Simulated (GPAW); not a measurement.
Crystal: TbSe.

```
Tb Se
1.0
     3.47890    0.00000    0.00000
     0.00000    3.47890    0.00000
     0.00000    0.00000    3.47890
Tb Se
1 1
Direct
  0.00000 0.00000 0.00000
  0.50000 0.50000 0.50000
```

The cell comes from a database or a generator and needn't be the stable form of this composition.

Base run:

* Program: GPAW 26.7.0
* Functional: LDA
* Potentials or basis: the program's PAW data sets (release 1.2.1) made for this functional
* Cutoff: 600 eV
* Basis: pw
* k mesh: 6 × 6 × 6
* Occupations: gaussian, width 0.05 eV
* Spin: collinear spin, ferromagnetic start
* Starting moments: [6.0, 0.0] μB
* Fixed moment: 6 μB
* Hubbard terms: Tb f U = 5 eV

Its results: pressure -0.1 GPa; net moment 6.00 μB per cell; site moments Tb +5.88; Se -0.01 μB.

Question: The run is repeated on the same cell with these changes: fixed moment from 6 μB to none; hubbard terms from Tb f U = 5 eV to Tb f U = 9 eV. What comes out?

Answer: Pressure -1.6 GPa; net moment 6.27 μB per cell; site moments Tb +6.12; Se -0.02 μB.

Caveats: the cutoff is short for stress and forces, so pressures can be off by a GPa or more; one-centre terms of the f shell are cut off; the magnetic or orbital state may not be the lowest; the total moment is fixed, so each spin has its own Fermi level (some runs).

Run times: of two timed runs behind this (inputs of 2 atoms), the shorter took 61 s of wall time and the longer 3 min, on one thread of Arm Neoverse N1. The hosts were shared with other jobs, which can slow a run.
